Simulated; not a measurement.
This run works on a generated trial structure, not on a known crystal.

Input and command of a plane-wave DFT calculation:

```yaml
crystal:
  lattice:
    - [3.2163500946, -5.0139855323, 0.0005318373]
    - [3.2163500946, 5.0139855323, 0.0005318373]
    - [-1.781574998, 0.0, 3.7196877611]
  atoms:
    - { symbol: Be, position: [0.8176024976, 0.4373771538, 0.8011432617] }
    - { symbol: Be, position: [0.0465206986, 0.9534793014, 0.0] }
    - { symbol: Be, position: [0.5626228462, 0.1823975024, 0.1988567383] }
    - { symbol: Be, position: [0.8958770768, 0.1041229232, 0.5] }
    - { symbol: H, position: [0.9640270781, 0.705539886, 0.0494246902] }
    - { symbol: H, position: [0.605784654, 0.394215346, 0.5] }
    - { symbol: H, position: [0.7143159151, 0.2856840849, 0.0] }
    - { symbol: H, position: [0.0183464172, 0.3780570052, 0.7352620898] }
    - { symbol: H, position: [0.294460114, 0.0359729219, 0.9505753098] }
    - { symbol: H, position: [0.8600638018, 0.9189008942, 0.6771839043] }
    - { symbol: H, position: [0.0810991058, 0.1399361982, 0.3228160957] }
    - { symbol: H, position: [0.6219429948, 0.9816535828, 0.2647379102] }
basis:
  ecutwfc: 420
kpoints:
  mp_grid: { grid: [6, 6, 6] }
hamiltonian:
  xc: pbe
scf:
  occupations: { method: fixed }
output:
  forces: true
  stress: true
  eigenvalues: true
relax:
  adjacent_minimum: "off"
  f_tol: 0.001
  max_steps: 60
  cell: { stress_tol: 0.01 }
```

```bash
dft run input.yaml --threads 1 --pin off --max-ram 2560MiB --backend cpu --events-out ev --progress --plain --runs-dir out
```

Processor: Arm Neoverse V1, 1 thread, on a host shared with other jobs.

**Question.** How long does it run, and how much memory does it take?

**Answer.** About 110 s, peak memory 0.42 GiB. It solves 20 bands at 68 k points (after reduction by symmetry) with about 2321 plane waves (on the last cell), in 32 SCF iterations over 6 ionic steps.
